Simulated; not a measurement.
Computed with DFT PBE, scalar-relativistic, plane waves, PAW. All cells share a 420 eV cutoff and Γ-centred k meshes spaced about 0.3 Å⁻¹ or finer (0.25 for metals, 2π included). No spin polarisation.

These are static total energies at zero pressure.

Compare these two cells of Sc2InSb3, each relaxed at this level.

A.

```
Sc In Sb
1.0
     4.31545    0.00000    0.00000
    -2.15772    3.73729    0.00000
     0.00000    0.00000   10.79874
Sc In Sb
2 1 3
Direct
  0.00000 0.00000 0.45676
  0.66667 0.33333 0.15681
  0.00000 0.00000 0.76369
  0.66667 0.33333 0.62037
  0.00000 0.00000 0.01939
  0.33333 0.66667 0.31298
```

B.

```
Sc In Sb
1.0
    -2.09162    2.09162    9.31331
     2.09162   -2.09162    9.31331
     2.09162    2.09162   -9.31331
Sc In Sb
2 1 3
Direct
  0.66796 0.66796 0.00000
  0.33204 0.33204 0.00000
  0.00000 0.00000 0.00000
  0.82769 0.82769 0.00000
  0.17231 0.17231 0.00000
  0.50000 0.50000 0.00000
```

Question: Which would you expect to be lower, and how large is the difference?

Answer: B is lower, by 19 meV/atom. A has space group P3m1 (No. 156), 29.0 Å³/atom and no gap on its mesh; B has Sc and In ordered on rock salt sites, space group I4/mmm (No. 139), 27.2 Å³/atom and no gap. Counting Sb atoms around In and Sc (those within 1.25 times the shortest such distance or 1.15 times the sum of covalent radii), A has Sc 6, In 4 and B has Sc 6, In 6. The denser one is the lower, and pressure would at first widen the difference. Both come from trial cells of a structure search.

For metals, differences of a few meV/atom aren't resolved. These runs have no spin–orbit coupling, which can matter for Sb. Trial moments fell under 0.15 μB along the way in P3m1 and I4/mmm; another start might hold them. Cells relaxed within their symmetry can be saddle points.

Wall times, where recorded: PBE single point (2 runs, 6 atoms), 48 to 61 s each on one thread; PBE cell relaxation (2 runs, 6 atoms), 3.7 to 5.2 min each on one thread; PBE phonon run, 20 min on 3 threads. They ran on Arm Neoverse V2. Launch command of the longest: `dft run input.yaml --threads 3 --pin off --max-ram 7680MiB --backend cpu --events-out ev --progress --plain --runs-dir out`. The times give a sense of scale, and aren't a controlled comparison. The hosts were shared with other jobs. The program was a development build.
